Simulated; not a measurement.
Level of theory: DFT PBE, scalar-relativistic, plane waves, PAW. The screen uses 420 eV, coarse Γ-centred meshes (up to 0.6 Å⁻¹ on the start cell), Gaussian smearing of 0.2 eV, tolerances of 0.08 eV/Å and 0.8 GPa and 16 steps at most, with the symmetry of each start kept. No spin polarisation. Energies are free energies per atom, good to about 0.1 eV/atom between metallic cells, end volumes are rough, and groups of ends are read at 0.1 Å.

Two unrelaxed guesses for SrZr5O:

A.

```
CELL_PARAMETERS angstrom
4.26502 0.00000 0.00000
0.00000 4.26502 0.00000
0.00000 0.00000 6.87462
ATOMIC_POSITIONS crystal
Sr 0.00000 0.00000 0.00000
Zr 0.50000 0.50000 0.00000
Zr 0.50000 0.00000 0.30001
Zr 0.00000 0.50000 0.30001
Zr 0.50000 0.00000 0.69999
Zr 0.00000 0.50000 0.69999
O 0.00000 0.00000 0.50000
```

B.

```
CELL_PARAMETERS angstrom
2.80905 -5.11743 0.00000
2.80905 5.11743 0.00000
0.00000 0.00000 4.47715
ATOMIC_POSITIONS crystal
Sr 0.00000 0.00000 0.00000
Zr 0.68058 0.31942 0.00000
Zr 0.31942 0.68058 0.00000
Zr 0.50000 0.50000 0.50000
Zr 0.50000 0.00000 0.50000
Zr 0.00000 0.50000 0.50000
O 0.50000 0.50000 0.00000
```

Question: Which is lower as given, and which after relaxing?

Answer: As given, B is lower by 0.33 eV/atom. Relaxed, B is lower by 0.57 eV/atom, so the order holds. A goes from P4/mmm at 17.9 Å³/atom to P4/mmm at 21.8 Å³/atom and gains 0.36 eV/atom. B goes from Cmmm at 18.4 Å³/atom to Cmmm at 24.5 Å³/atom and gains 0.60 eV/atom. The closest pair in A goes from Zr–O at 2.54 Å to Zr–O at 2.60 Å. The closest pair in B goes from Zr–O at 1.85 Å to Zr–O at 2.11 Å. At the end: counting Sr or Zr atoms around O (for each partner element, those within 1.25 times its shortest distance or 1.15 times the sum of covalent radii, where it is the nearest in units of that sum or under 1.3; a plus sign parts groups by distance over the sum of covalent radii), A has O 8 and B has O 4+2. The lowest end among all the guesses of this search lies 0.16 eV/atom under the better of the two.

Time and hardware: of two of the runs behind this (PBE cell relaxation; inputs of 7 atoms), the shorter took 91 s of wall time and the longer 2 min, on one thread of Intel Xeon at 2.5 GHz (Skylake/Cascade Lake). Launch command: `dft run input.yaml --threads 1 --pin off --max-ram 2560MiB --backend cpu --events-out ev --progress --plain --runs-dir out`. The hosts were shared, and the program was a development build.
